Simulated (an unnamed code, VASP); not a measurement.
**Ni in VASP and in the unnamed code**

```xyz
2
Lattice="0.0000 2.5485 2.5485 2.5485 0.0000 2.5485 2.5485 2.5485 0.0000" Properties=species:S:1:pos:R:3 pbc="T T T"
Ni    0.6371    0.6371    0.6371
Ni    4.4599    4.4599    4.4599
```

Alike in both runs: functional PBE; k mesh 11 × 11 × 11; occupations fermi-dirac, width 0.1 eV; no spin polarisation.

The unnamed code relaxed the structure, and its values are those at the end. VASP's run is a single point on that final structure, the one shown.

|  | VASP | unnamed code |
| --- | --- | --- |
| version | VASP 6.6.1 | unnamed code |
| potentials or method | VASP PAW PBE potentials, release 64 (Ni) | plane waves (420 eV) with PAW, scalar-relativistic |
| plane-wave cutoff (eV) | 520 | 420 |
| valence electrons in the cell | 20 | 36 |

|  | VASP | unnamed code | unnamed code less VASP |
| --- | --- | --- | --- |
| pressure (GPa) | 0.0 | 0.0 | -0.02 |

The functional is the same, so the differences come from potentials, cutoffs and numerics. The two sets of potentials don't hold the same shells in valence.

Caveats: the run has no spin polarisation. Spin polarisation is off, so any magnetic state and its effect on volume and gap are missing.

Time and hardware:

- unnamed code: 27 s of wall time on 1 thread of an Intel Xeon Platinum 8259CL (Skylake/Cascade Lake), started by `dft run input.yaml --threads 1 --pin off --max-ram 3584MiB --backend cpu --events-out ev --progress --plain --runs-dir out`.

Each run was timed once on a host shared with other jobs, which can slow it. The unnamed code's time covers its whole relaxation, of 8 steps. The unnamed code was a development build. These times show the scale of the cost.
